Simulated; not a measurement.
The calculation used DFT PBE, scalar-relativistic, plane waves, PAW. All cells share a 420 eV cutoff and Γ-centred k meshes spaced at most about 0.3 Å⁻¹ (2π included). No spin polarisation.

Temperature and zero-point effects are left out. Both are relaxed sheets, periodic along a and b.

Two forms of AlP were relaxed alike.

A.

```
CELL_PARAMETERS angstrom
3.93974 0.00000 0.00000
-1.96987 3.41191 0.00000
0.00000 0.00000 26.40490
ATOMIC_POSITIONS crystal
Al 0.66667 0.33333 0.30311
P 0.33333 0.66667 0.30284
```

B.

```
CELL_PARAMETERS angstrom
6.67771 -0.55629 0.00000
-1.90026 3.30408 0.00000
0.00000 0.00000 28.40414
ATOMIC_POSITIONS crystal
Al 0.33557 0.33557 0.29007
Al 0.83532 0.33532 0.27326
P 0.16453 0.66453 0.32307
P 0.66458 0.66458 0.24020
```

**Question.** Which form is favoured at zero pressure, and by what margin per atom?

**Answer.** B is lower, by 55 meV/atom. A has layer group p-6m2 (No. 78), 6.7 Å²/atom and a gap of 2.32 eV on its mesh; B has layer group pm2_1n (No. 32), 5.3 Å²/atom and a gap of 2.14 eV. Counting P atoms around Al (those within 1.25 times the shortest such distance or 1.15 times the sum of covalent radii), A and B both have Al 3. Origin: A, invented; B, invented, then shaken at random and relaxed again. Shaken at random and relaxed again, A falls into B, 55 meV/atom lower, so it is a saddle point or a shallow minimum. The lowest form computed isn't among them: it has layer group p-3m1 (No. 72), 3.3 Å²/atom and lies 268 meV/atom below the best shown.

Kohn–Sham gaps at this level usually fall short of measured ones. Cells without such a test can be saddle points. Some types were kept out of the candidates beforehand, so the set may lack a known form.
